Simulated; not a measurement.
Method: DFT PBE, scalar-relativistic, plane waves, PAW. All cells share a 420 eV cutoff and Γ-centred k meshes spaced at most about 0.3 Å⁻¹ (about 0.25 or finer for metals, 2π included). No spin polarisation.

Each guess is relaxed in cell and atoms at zero pressure, on a coarse mesh first where it starts far from rest and then on a converged one. The steps can't lower the symmetry of the start, but it can rise. Energies are static (0 K, no zero-point motion).

Two unrelaxed guesses for BeZn2TeS2:

A.

```
CELL_PARAMETERS angstrom
4.32065 0.00000 0.00000
-2.16032 3.74179 0.00000
0.00000 0.00000 8.56462
ATOMIC_POSITIONS crystal
Be 0.33333 0.66667 0.50000
Zn 0.00000 0.00000 0.24587
Zn 0.00000 0.00000 0.75413
Te 0.33333 0.66667 0.00000
S 0.33333 0.66667 0.78948
S 0.33333 0.66667 0.21052
```

B.

```
CELL_PARAMETERS angstrom
4.76928 0.00000 0.00000
-2.38464 4.13032 0.00000
0.00000 0.00000 7.24862
ATOMIC_POSITIONS crystal
Be 0.00000 0.00000 0.50000
Zn 0.33333 0.66667 0.50000
Zn 0.66667 0.33333 0.50000
Te 0.00000 0.00000 0.00000
S 0.33333 0.66667 0.00000
S 0.66667 0.33333 0.00000
```

**Question.** Which guess leads to the lower structure, and by how much?

**Answer.** A ends lower, by 0.52 eV/atom. A: P-6m2 at 23.1 Å³/atom → P-6m2 at 25.6 Å³/atom; B: P6/mmm at 23.8 Å³/atom → P6/mmm at 17.6 Å³/atom. Counting S or Te atoms around Be and Zn (for each partner element, those within 1.25 times its shortest distance or 1.15 times the sum of covalent radii, where it is the nearest in units of that sum or under 1.3), the end of A has Be 2, Zn 3 and the end of B has Be 2, Zn 2. End of A. Conventional cell: a = 3.708 Å, c = 12.897 Å. Around Be lie 2 S at 2.14 Å and 6 Zn at 2.48 Å; Zn is surrounded by 3 S at 2.32 Å, 3 Be at 2.48 Å and 1 Zn at 2.50 Å; Te is surrounded by 6 Te at 3.71 Å and 2 S at 4.30 Å; S has 1 Be at 2.14 Å, 3 Zn at 2.32 Å, 6 S at 3.71 Å, 3 Zn at 4.01 Å, 6 Be at 4.28 Å, 1 S at 4.29 Å and 1 Te at 4.30 Å. End of B. Conventional cell: a = 4.782 Å, c = 5.339 Å. Be is surrounded by 2 Te at 2.67 Å and 6 Zn at 2.76 Å; Zn has 2 S at 2.67 Å, 3 Be at 2.76 Å and 3 Zn at 2.76 Å; Te is surrounded by 2 Be at 2.67 Å and 6 S at 2.76 Å; S has 2 Zn at 2.67 Å, 3 Te at 2.76 Å and 3 S at 2.76 Å.

Ends held by symmetry can be saddle points. Neither end is the lowest form computed: that has space group P-4m2 (No. 115) and lies 253 meV/atom below the better end. Weakly bound directions are ill-defined at this level, which has no dispersion term (P-6m2), and this can change margins and order among such cells. These runs have no spin–orbit coupling, which can matter for Te. Some candidate types were left out of the draw beforehand, so a known form may be missing.
